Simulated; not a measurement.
HfTe₂ as a 1T monolayer at its r2SCAN geometry, run in a PAW code at 3 levels of theory. No spin polarisation and no zero-point or thermal motion; the cell was built from a prototype and may be hypothetical.

The LDA input:
```yaml
crystal:
  lattice:
    - [4.0291925236, 0.0, 0.0]
    - [-2.0145962618, 3.4893830822, 0.0]
    - [0.0, 0.0, 31.3519144792]
  atoms:
    - { symbol: Hf, position: [0.0, 0.0, 0.2870638093] }
    - { symbol: Te, position: [0.3333333333, 0.6666666667, 0.3420470652] }
    - { symbol: Te, position: [0.6666666667, 0.3333333333, 0.2320805534] }
  periodic: [true, true, false]
kpoints:
  mp_grid: { grid: [12, 12, 1] }
  band_path:
    path: [[0.0, 0.0, 0.0], [0.5, 0.0, 0.0], [0.3333333333, 0.3333333333, 0.0]]
    npoints: 1
hamiltonian:
  xc: lda
scf:
  occupations: { method: fermi_dirac, width: 0.02 }
  n_extra_bands: 4
output:
  forces: true
  stress: true
  eigenvalues: true
```

Main results, then, where recorded, the levels near the gap in eV from the Fermi energy (columns number the bands from 0), one row a point of the path (Γ, M, K):
```
Crystal: 3 atoms, lattice volume = 440.789 Å³
Symmetry: 12 space group operations
Space group: P-3m1 (ITA 164)
```
```
Basis set: ecut = 420 eV, 8661 PW (Γ)
k-points: 19 of 144
SCF 1 converged in 8 iterations: F = -29133.348890 eV  dr2 = 3.07e-9
Free energy (F): -29133.348890 eV
Internal energy: -29133.347648 eV  (E = F + TS)
E sigma→0 (E₀):  -29133.348269 eV
Entropy (-TS):   -0.001241 eV (-0.414 meV/atom)
Fermi energy:    -5.023716 eV
--- Forces (eV/Å), atoms counted from 1 ---
  atom   1  Hf      0.00000      0.00000      0.00000
  atom   2  Te      0.00000      0.00000    -0.38392
  atom   3  Te      0.00000      0.00000      0.38392
--- 2D stress c σ (N/m, compression-positive) ---
       -3.149549       0.000000       0.000000
        0.000000      -3.149549       0.000000
        0.000000       0.000000       0.000000
  P = ½ c Tr σ = -3.1495 N/m
```
```tsv
band_24	band_25	band_26	band_27	band_28	band_29	band_30	band_31
-2.244	-2.244	-1.278	0.183	0.183	0.744	0.744	0.974
-3.579	-2.512	-2.287	-1.769	-1.186	0.009	2.074	2.097
-3.604	-3.604	-2.426	-2.124	-2.124	1.249	1.947	1.947
```

LDA gives no gap: the lowest nominally empty band dips 0.17 eV below the top of the last filled one (its bottom at M, the top at Γ), so the cell is a metal or semimetal at this level.

Question: In the first input these blocks are replaced (the band path and keys that only write files left aside):
```yaml
hamiltonian:
  xc: r2scan
```
What comes out?

Answer:
```
Basis set: ecut = 500 eV, 11257 PW (Γ)
k-points: 19 of 144
SCF 1 converged in 7 iterations: F = -29725.612435 eV  dr2 = 9.30e-8
Free energy (F): -29725.612435 eV
Internal energy: -29725.612204 eV  (E = F + TS)
E sigma→0 (E₀):  -29725.612320 eV
Entropy (-TS):   -0.000230 eV (-0.077 meV/atom)
Fermi energy:    -4.814806 eV
--- Forces (eV/Å), atoms counted from 1 ---
  atom   1  Hf      0.00000      0.00000      0.00000
  atom   2  Te      0.00000      0.00000      0.01333
  atom   3  Te      0.00000      0.00000    -0.01333
--- 2D stress c σ (N/m, compression-positive) ---
       -0.195457       0.000000       0.000000
        0.000000      -0.195457       0.000000
        0.000000       0.000000       0.000000
  P = ½ c Tr σ = -0.1955 N/m
```
```tsv
band_24	band_25	band_26	band_27	band_28	band_29	band_30	band_31
-2.607	-2.607	-1.537	-0.061	-0.061	0.810	0.810	1.133
-3.953	-2.827	-2.647	-2.103	-1.514	0.076	2.262	2.322
-3.950	-3.950	-2.761	-2.471	-2.471	1.435	2.107	2.107
```
With r2SCAN the valence top lies at Γ and the conduction bottom at M, 0.14 eV higher; the smallest vertical gap, at Γ, is 0.87 eV. The mean stress is -0.20 N/m (compression positive): the cell, relaxed in a separate run on its own k mesh, isn't quite at this run's minimum.

HSE06. Against the first input these blocks differ (the band path and keys that only write files left aside):
```yaml
kpoints:
  mp_grid: { grid: [6, 6, 1] }
hamiltonian:
  xc: hse06
```

```
Basis set: ecut = 420 eV, 8661 PW (Γ)
k-points: 7 of 36
SCF 1 converged in 9 iterations: F = -29683.699114 eV  dr2 = 5.78e-10
Exchange kernel: α = 0.2500, screened, ω = 0.2079 Å⁻¹, Wigner–Seitz truncation, v(0) = 1046.7949 eV·Å³, q-mesh 6×6×1
SCF 2 stopped early in 9 iterations: F = -29693.220741 eV  dr2 = 1.63e-6
hybrid outer 1: dexx = +2.962e-2 eV, tail = 1.52e-3 eV
SCF 3 converged in 8 iterations: F = -29693.220508 eV  dr2 = 1.14e-9
hybrid outer 2: dexx = +4.162e-6 eV, tail = 2.82e-7 eV, Δε = 7.17e-3 eV, ΔF = 5.03e-3 eV/Å
SCF 4 converged in 3 iterations: F = -29693.220508 eV  dr2 = 5.10e-10
hybrid outer 3: dexx = +6.388e-9 eV, tail = 1.73e-9 eV, Δε = 1.60e-4 eV, ΔF = 1.81e-4 eV/Å
Free energy (F): -29693.220508 eV
Fermi energy:    -4.838951 eV
--- Forces (eV/Å), atoms counted from 1 ---
  atom   1  Hf      0.00000      0.00000      0.00000
  atom   2  Te      0.00000      0.00000      0.00716
  atom   3  Te      0.00000      0.00000    -0.00716
--- 2D stress c σ (N/m, compression-positive) ---
       -0.218256       0.000000       0.000000
        0.000000      -0.218256       0.000000
        0.000000       0.000000       0.000000
  P = ½ c Tr σ = -0.2183 N/m
```
```tsv
band_24	band_25	band_26	band_27	band_28	band_29	band_30	band_31
-2.916	-2.916	-1.766	-0.183	-0.183	1.036	1.036	1.353
-4.424	-3.153	-2.966	-2.394	-1.762	0.191	2.610	2.651
-4.402	-4.402	-3.138	-2.774	-2.774	1.684	2.429	2.429
```

The HSE06 gap is indirect, 0.37 eV (Γ to M), below the direct gap of 1.22 eV at Γ. The mean stress, -0.2 N/m, is small, and the program warns that its thresholds are loose for a hybrid's stress.

The hybrids run on coarser meshes, which limits their stresses and small splittings of levels.

Totals of different functionals can't be compared.

No spin-orbit coupling is included; it can move band edges with weight on the heavy atoms by tenths of an eV.

The meshes of the hybrids are coarse, so their gaps aren't converged to the digits shown.

Cost: 6 timed runs behind this (inputs of 3 atoms) took 5.9 s to 4.2 min of wall time each (median 24 s), on 4 threads of AMD EPYC 7R43 (Zen 3). Among them: LDA single point, 5.9 s; r2SCAN single point, 20 s; r2SCAN relaxation, 60 s; HSE06 single point, 4.2 min. Launch command: `dft run input.yaml --threads 4 --pin off --max-ram 7372MiB --backend cpu --events-out ev --progress --plain --runs-dir out`. The times give a sense of scale, and aren't a controlled comparison. The hosts were shared, so the times are rough. The program was a development build.
